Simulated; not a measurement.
# Equation of state of lanthanum, dhcp

Level of theory: DFT, BLYP, plane waves (420 eV) with PAW, scalar-relativistic. (PAW data from PBE, frozen cores regenerated.)

The cell is scaled uniformly from the relaxed one, with fractional coordinates and shape fixed. Energies are extrapolated to zero smearing, pressures are those at the given smearing. Magnetic state: non-magnetic.

```tsv
V (Å³/atom)	E − E₀ (meV/atom)	P (GPa)
35.217	50.9	3.79
36.818	20.9	2.31
38.419	4.6	1.04
40.019	0.1	-0.04
41.620	5.5	-0.96
43.221	19.5	-1.76
44.822	40.9	-2.45
```

Question: Fit a third-order Birch-Murnaghan equation.

Answer: V₀ = 39.91 Å³/atom, B₀ = 25 GPa, B₀′ = 2.9.

Run times: 7 timed runs behind this (BLYP equation of state; inputs of 4 atoms) needed 13 to 16 s of wall time each (median 15 s), on 4 threads (processor not recorded). The program was a development build.
